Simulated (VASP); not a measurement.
A run of VASP 6.6.1:

File INCAR:

```
SYSTEM = AlGaN2
  PREC = Accurate
  ENCUT = 520
  EDIFF = 1E-7
  ISMEAR = 0
  SIGMA = 0.05
  LREAL = .False.
  LASPH = .True.
  NELM = 100
  ALGO = Normal
  ISIF = 2
  LWAVE = .False.
  LCHARG = .True.
  GGA = PE
  LVHAR = .True.
  KPAR = 8
```

Contents of KPOINTS:

```
regular mesh
0
Gamma
  7 4 2
  0 0 0
```

The input POSCAR:

```
AlGaN2
1.0
    3.1561577557      0.0000000000      0.0000000000
    0.0000000000      5.1129755643      0.0000000000
    0.0000000000      0.0000000000     10.9353623176
Al N Ga
4 8 4
Direct
    0.0000000000      0.0000000000      0.1622327527
    0.5000000000      0.0000000000      0.4055818818
    0.5000000000      0.5000000000      0.0811163764
    0.0000000000      0.5000000000      0.3244655055
    0.0000000000      0.6220000000      0.1622327527
    0.5000000000      0.6220000000      0.4055818818
    0.5000000000      0.1220000000      0.0811163764
    0.0000000000      0.1220000000      0.3244655055
    0.0000000000      0.6220000000      0.6577988388
    0.5000000000      0.6220000000      0.9144497097
    0.5000000000      0.1220000000      0.5722485485
    0.0000000000      0.1220000000      0.8288994194
    0.0000000000      0.0000000000      0.6577988388
    0.5000000000      0.0000000000      0.9144497097
    0.5000000000      0.5000000000      0.5722485485
    0.0000000000      0.5000000000      0.8288994194
```

Potentials or basis: VASP PAW PBE potentials, release 64 (Al, N, Ga_d).

Command:

```console
$ cat potpaw_PBE.64/Al/POTCAR potpaw_PBE.64/N/POTCAR potpaw_PBE.64/Ga_d/POTCAR > POTCAR
$ mpirun -np 8 vasp_std > vasp.out
```

Hardware: 8 MPI ranks on Intel(R) Xeon(R) Platinum 8488C (Sapphire Rapids), with other jobs on the host.

Question: Estimate the wall time of this run.

Answer: Run time: 56 s on 8 MPI ranks on Intel(R) Xeon(R) Platinum 8488C (Sapphire Rapids) (shared host), peak memory 0.43 GiB a rank. Counts: scf iterations 18, k points 24.
